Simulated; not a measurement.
K2Te (antifluorite), relaxed with r2SCAN in a PAW code: it is cubic, Fm-3m (No. 225); conventional cell a = 8.182 Å, 45.64 Å³ an atom. Te is surrounded by 8 K at 3.54 Å; K is surrounded by 4 Te at 3.54 Å. The cell was then strained (x, y and z are the cube axes), with the atoms relaxed again; stress is positive in compression. Spin-unpolarised throughout; all numbers are computed.

- Isotropic +0.49 % on every length: the pressure changes by -0.20 GPa, and the HSE06 gap (L → Γ) goes from 2.935 to 2.897 eV.
- Uniaxial strain of +1.0 % along [111], atoms relaxed: the xy stress changes by -0.045 GPa.

Q: What bulk modulus does the isotropic step give?

A: Δ ln V = 3 ln(1.0049) = +0.0147, so B ≈ −ΔP/Δ ln V = 14 GPa.

Q: Give the volume deformation potential of that gap and its pressure coefficient.

A: a_V = ΔE_g/Δ ln V = (-0.038)/(+0.0147) = -2.59 eV; dE_g/dP = −a_V/B = +190 meV/GPa, with HSE06's gap and r2SCAN's modulus.

Q: Estimate C₄₄.

A: A strain ε along [111] has ε_xy = ε/3 = +0.00333, an engineering shear of 2ε/3, so C₄₄ ≈ −Δσ_xy/(2ε/3) = 7 GPa, atoms relaxed.

Spin-orbit coupling is left out, which matters wherever the heavy atoms make up the band edges.

The meshes of the hybrids are coarse, so their gaps aren't converged to the digits shown.

Wall-clock times with 3 atoms in the input: r2SCAN single point (3 runs), 4.8 to 11 s each; HSE06 single point (2 runs), 73 to 87 s each. They ran on 2 to 4 threads of Arm Neoverse N1 (where recorded). The times give a sense of scale, and aren't a controlled comparison. Some hosts were shared with other jobs. The program was a development build.
